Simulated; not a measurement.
Computed with DFT PBE, scalar-relativistic, plane waves, PAW. All cells share a 420 eV cutoff and Γ-centred k meshes spaced at most about 0.3 Å⁻¹ (about 0.25 or finer for metals, 2π included). No spin polarisation.

Each guess is relaxed in cell and atoms at zero pressure, on a coarse mesh first where it starts far from rest and then on a converged one. The steps can't lower the symmetry of the start, but it can rise. Energies are static (0 K, no zero-point motion).

Two unrelaxed guesses for NbIn₂S₃:

A.

```cif
data_structure
_symmetry_space_group_name_H-M 'P-3m1'
_symmetry_Int_Tables_number 164
_cell_length_a 4.8158
_cell_length_b 4.8158
_cell_length_c 7.6718
_cell_angle_alpha 90.000
_cell_angle_beta 90.000
_cell_angle_gamma 120.000
_cell_volume 154.09
loop_
_atom_site_label
_atom_site_type_symbol
_atom_site_symmetry_multiplicity
_atom_site_Wyckoff_symbol
_atom_site_fract_x
_atom_site_fract_y
_atom_site_fract_z
_atom_site_occupancy
Nb1 Nb 1 a 0.00000 0.00000 0.00000 1
In1 In 2 d 0.33333 0.66667 0.25219 1
S1 S 2 d 0.33333 0.66667 0.64400 1
S2 S 1 b 0.00000 0.00000 0.50000 1
```

B.

```cif
data_structure
_symmetry_space_group_name_H-M 'P-4m2'
_symmetry_Int_Tables_number 115
_cell_length_a 3.7524
_cell_length_b 3.7524
_cell_length_c 8.4162
_cell_angle_alpha 90.000
_cell_angle_beta 90.000
_cell_angle_gamma 90.000
_cell_volume 118.51
loop_
_atom_site_label
_atom_site_type_symbol
_atom_site_symmetry_multiplicity
_atom_site_Wyckoff_symbol
_atom_site_fract_x
_atom_site_fract_y
_atom_site_fract_z
_atom_site_occupancy
Nb1 Nb 1 b 0.50000 0.50000 0.00000 1
In1 In 2 g 0.50000 0.00000 0.73448 1
S1 S 2 g 0.50000 0.00000 0.38616 1
S2 S 1 a 0.00000 0.00000 0.00000 1
```

Question: Which guess leads to the lower structure, and by how much?

Answer: A ends lower, by 0.40 eV/atom. A: P-3m1 at 25.7 Å³/atom → P-3m1 at 23.9 Å³/atom; B: P-4m2 at 19.8 Å³/atom → P-4m2 at 21.4 Å³/atom. Counting S atoms around In and Nb (those within 1.25 times the shortest such distance or 1.15 times the sum of covalent radii; a plus sign parts nearer from farther groups), the end of A has Nb 6, In 3 and the end of B has Nb 4, In 4+2. End of A. Conventional cell: a = 3.511 Å, c = 13.426 Å. Nb has 6 S at 2.52 Å; around In lie 3 S at 2.76 Å; S on a site of symmetry 3m is surrounded by 3 Nb at 2.52 Å; 1 more site not described. End of B. Conventional cell: a = 3.531 Å, c = 10.285 Å. Nb has 4 S at 2.50 Å and 4 In at 3.29 Å; In is surrounded by 4 S at 2.66 Å, 2 Nb at 3.29 Å and 2 S at 3.29 Å; S on a site of symmetry 2mm is surrounded by 4 In at 2.66 Å; 1 more site not described.

Ends held by symmetry can be saddle points. Weakly bound directions are ill-defined at this level, which has no dispersion term (P-3m1, P-4m2), and this can change margins and order among such cells. In P-3m1, P-4m2 an odd number of electrons in the primitive cell allows no gap without spin; a larger cell or a magnetic state could open one. A magnetic state wasn't ruled out in cells without spin, among them P-3m1, P-4m2.
